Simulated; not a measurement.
# Lattice vibrations of Tl$_{2}$Br$_{3}$ at Γ

These are results of DFT PBE, scalar-relativistic, plane waves, PAW, not measurements. Cutoff 420 eV, 8×8×8 k-points (Γ-centred), Fermi-Dirac smearing of 0.15 eV. No spin polarisation. Phonons by linear response, acoustic sum rule imposed.

Equilibrium structure at this level:
```
CELL_PARAMETERS angstrom
5.81113 0.00000 0.00000
0.00000 5.81113 0.00000
0.00000 0.00000 5.81113
ATOMIC_POSITIONS crystal
Tl 0.50000 0.50000 0.50000
Tl 0.00000 0.00000 0.00000
Br 0.00000 0.50000 0.50000
Br 0.50000 0.00000 0.50000
Br 0.50000 0.50000 0.00000
```

The cell was found from a structure generator's guess, not taken from experiment. In a metal, frequencies depend on the k mesh and the smearing, soft modes most. Spin–orbit coupling is left out, which matters for heavy elements.

(1) Is this structure stable against zone-centre distortions?

(2) List the optical modes at Γ (i marks imaginary ones).

## Answers

(1) No: 3 of the 12 optical modes are imaginary.

(2)
```json
{"frequency (cm⁻¹)": "38i", "degeneracy": "3"}
{"frequency (cm⁻¹)": "≈0", "degeneracy": "3"}
{"frequency (cm⁻¹)": "38", "degeneracy": "3"}
{"frequency (cm⁻¹)": "130", "degeneracy": "3"}
```

Run time: the PBE phonon run behind this took 6.2 min (wall time) on one thread of Arm Neoverse V1, with a peak memory of 2 GiB. Command: `dft run input.yaml --threads 1 --pin off --max-ram 3072MiB --backend cpu --events-out ev --progress --plain --runs-dir out`. The host was shared with other jobs. The program was a development build.
